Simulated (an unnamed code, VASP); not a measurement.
Two plane-wave programs on Te2Pt

File INCAR:

```
PREC     = Accurate       # precision mode
ENCUT    = 520            # plane-wave cutoff, eV
EDIFF    = 1E-6           # SCF threshold, eV
ISMEAR   = 0              # smearing method
SIGMA    = 0.05           # smearing width, eV
LREAL    = False          # projectors in reciprocal space
LASPH    = True           # aspherical terms in the spheres
NELM     = 60             # most SCF steps
ALGO     = Normal         # electronic algorithm
ISIF     = 2              # what is computed and relaxed
LWAVE    = False          # write WAVECAR
LCHARG   = False          # write CHGCAR
ISPIN    = 2              # spin polarisation
MAGMOM   = -0.51 0 0      # initial moments
LORBIT   = 11             # projections on sites
LMAXMIX  = 4              # l up to which the mixer works
LDAU     = True           # DFT+U
LDAUTYPE = 2            
LDAUL    = 2 -1           # shell
LDAUU    = 5 0            # U, eV
LDAUJ    = 0 0          
LDAUPRINT= 1            
GGA      = PS             # functional
```

The input KPOINTS:

```
regular mesh
0
Gamma
  5 5 5
```

The input POSCAR:

```
Te2Pt
1.0
    0.0000000000      3.3494736800      3.3494736800
    3.3494736800      0.0000000000      3.3494736800
    3.3494736800      3.3494736800      0.0000000000
Pt Te
1 2
Direct
    0.0000000000      0.0000000000      0.0000000000
    0.2500000000      0.2500000000      0.2500000000
    0.7500000000      0.7500000000      0.7500000000
```

Contents of input.yaml:

```yaml
crystal:
  lattice:
    - [0.0, 3.34947368, 3.34947368]
    - [3.34947368, 0.0, 3.34947368]
    - [3.34947368, 3.34947368, 0.0]
  atoms:
    - { symbol: Pt, position: [0.0, 0.0, 0.0], spin: -0.51 }
    - { symbol: Te, position: [0.25, 0.25, 0.25] }
    - { symbol: Te, position: [0.75, 0.75, 0.75] }
hamiltonian:
  xc: pbesol
  pseudopotentials: { kind: paw }
  hubbard: { sites: [{ species: Pt, l: d, u_eff: 5.0 }] }
magnetization:
  spin_polarized: true
kpoints:
  mp_grid: { grid: [5, 5, 5] }
scf:
  occupations: { method: gaussian, width: 0.05 }
output:
  forces: true
  stress: true
  eigenvalues: true
  write_density: true
  write_potential: true
  elf: true
  volumetric_format: npy
```

Measurements of this composition are mostly on another form, of space group No. 164.

Alike in both runs: task single point; functional PBEsol; k mesh 5 × 5 × 5; occupations gaussian, width 0.05 eV; collinear spin, random start; Hubbard terms Pt d U = 5 eV.

```csv
,VASP,unnamed code
version,VASP 6.6.1,unnamed code
potentials or method,"VASP PAW PBE potentials, release 64 (Pt, Te)",unnamed-code PAW
plane-wave cutoff (eV),520,420
valence electrons in the cell,22,50
```

|  | VASP | unnamed code | unnamed code less VASP |
| --- | --- | --- | --- |
| gap on the k mesh at the Fermi level (eV) | none | none | - |
| pressure (GPa) | -3.0 | -0.4 | +2.58 |
| net moment per atom (μB) | 0.15 | 0.14 | -0.002 |
| size of the moment on the site where the two differ most (μB) | 0.17 | 0.14 | -0.037 |

Site moments also hang on the region over which each program counts them. The programs project onto different local orbitals, so the same U acts differently. A gap of «none» marks a metal or a gap that the smearing closes. The two sets of potentials don't hold the same shells in valence.

Caveats: the U is typed as a test and isn't derived for this compound; the PAW data sets were made with another functional, which shifts forces and pressure a little (VASP); the magnetic or orbital state may not be the lowest (unnamed code); the PAW data sets come from PBE, with cores solved anew for the run's functional, which leaves a small shift of forces and pressure (unnamed code). The state reached can hang on the start; a lower one may exist. Spin-orbit coupling is left out, which matters for the levels of Pt, Te.

How long it took:

- unnamed code: 3.5 s of wall time on 2 threads of an Intel Xeon Platinum 8559C (Emerald Rapids), started by `dft run input.yaml --threads 2 --pin off --max-ram 5632MiB --backend cpu --events-out ev --progress --plain --runs-dir out`.

Each run was timed once on a host shared with other jobs, which can slow it. A time includes anything else that the run computed. The unnamed code was a development build. These times show the scale of the cost.
